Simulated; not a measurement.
**MgZr2N2: competing structures**

All numbers below come from an electronic-structure code, DFT PBE, scalar-relativistic, plane waves, PAW. All cells share a 420 eV cutoff and Γ-centred k meshes spaced at most about 0.3 Å⁻¹ (about 0.25 or finer for metals, 2π included). No spin polarisation.

Formation energies are uncorrected and refer to the elements' standard structures at the same level (N₂ as a molecule).

These are static total energies at zero pressure. Only the structures computed here compete, so a lower one can exist.

Invented guesses were relaxed alike, and ends that match in structure were merged. ΔE counts from the first row. Coordination counts N atoms around Mg and Zr (those within 1.25 times the shortest such distance or 1.15 times the sum of covalent radii, 1.27 where that leaves under three; a plus sign parts nearer from farther groups; the shortest distance is added where it exceeds 1.18 times the sum of covalent radii; a slash parts the counts of unlike sites). The ends were matched against large subsets of the Crystallography Open Database and the Materials Project, so a missing match doesn't prove that a structure is unreported.

```csv
#,reached from,type and space group,atoms,Å³/atom,coordination,ΔE (meV/atom),gap on mesh (eV),in databases
1,Sr2PtN2 type (I4/mmm),I4/mmm (No. 139),5,14.0,"Mg 2, Zr 5",0,0.00,no match
2,a cell proposed by chemical analogy,P3m1 (No. 156),5,14.1,"Mg 3, Zr 3/6",15,0.00,no match
3,La2GeI2 type (P-3m1),P-3m1 (No. 164),5,18.5,"Mg 6 from 3.8 Å, Zr 4",263,0.00,no match
4,Mn2AlB2 type (Cmmm),Cmmm (No. 65),5,15.3,"Mg 2, Zr 4",305,0.00,no match
5,CaIn2P2 type (P6_3/mmc),P6_3/mmc (No. 194),10,14.3,"Mg 6, Zr 3",344,0.00,no match
6,LuMn2Ge2 type (I4/mmm),I4/mmm (No. 139),5,18.7,"Mg 2, Zr 4",381,0.00,no match
7,random cell,P4/mmm (No. 123),5,16.1,"Mg 2, Zr 8/8 from 3.5 Å",2115,0.00,no match
8,random cell,P4/mmm (No. 123),5,19.0,"Mg 8+8 from 3.8 Å, Zr 4",2245,0.00,no match
```

The lowest: Space group I4/mmm (No. 139), tetragonal, a = 3.238 Å, c = 13.347 Å. Mg has 2 N at 2.21 Å and 8 Zr at 3.20 Å; Zr has 5 N at 2.23–2.29 Å, 8 Zr at 3.17–3.24 Å and 4 Mg at 3.20 Å; around N lie 1 Mg at 2.21 Å and 5 Zr at 2.23–2.29 Å. Its energy over the elements is −1.26 eV/atom. Whether it is stable depends on the other phases of the system, which aren't compared here. An observed structure of this formula, if there is one, may be missing.

```xyz
5
Lattice="-1.6192 1.6192 6.6736 1.6192 -1.6192 6.6736 1.6192 1.6192 -6.6736" Properties=species:S:1:pos:R:3 pbc="T T T"
Mg    0.0000    0.0000    6.6736
Zr    0.0000    0.0000    2.2383
Zr    0.0000    0.0000   11.1088
N     0.0000    0.0000    8.8825
N     0.0000    0.0000    4.4646
```

The second: Space group P3m1 (No. 156), trigonal, a = 3.226 Å, c = 7.842 Å. Mg is surrounded by 3 N at 2.22 Å, 6 Zr at 3.14–3.29 Å and 6 Mg at 3.23 Å; Zr on its first site is surrounded by 6 N at 2.26–2.28 Å, 3 Mg at 3.14 Å and 9 Zr at 3.20–3.23 Å; Zr on its second site has 3 N at 2.28 Å, 9 Zr at 3.20–3.23 Å and 3 Mg at 3.29 Å; around N on its first site lie 3 Mg at 2.22 Å and 3 Zr at 2.28 Å; 1 more site not described. Counting N atoms around Mg and Zr, the first has Mg 2, Zr 5 and the second has Mg 3, Zr 3/6. Cells relaxed within their symmetry can be saddle points. Some candidate types were left out of the draw beforehand, so a known form may be missing.
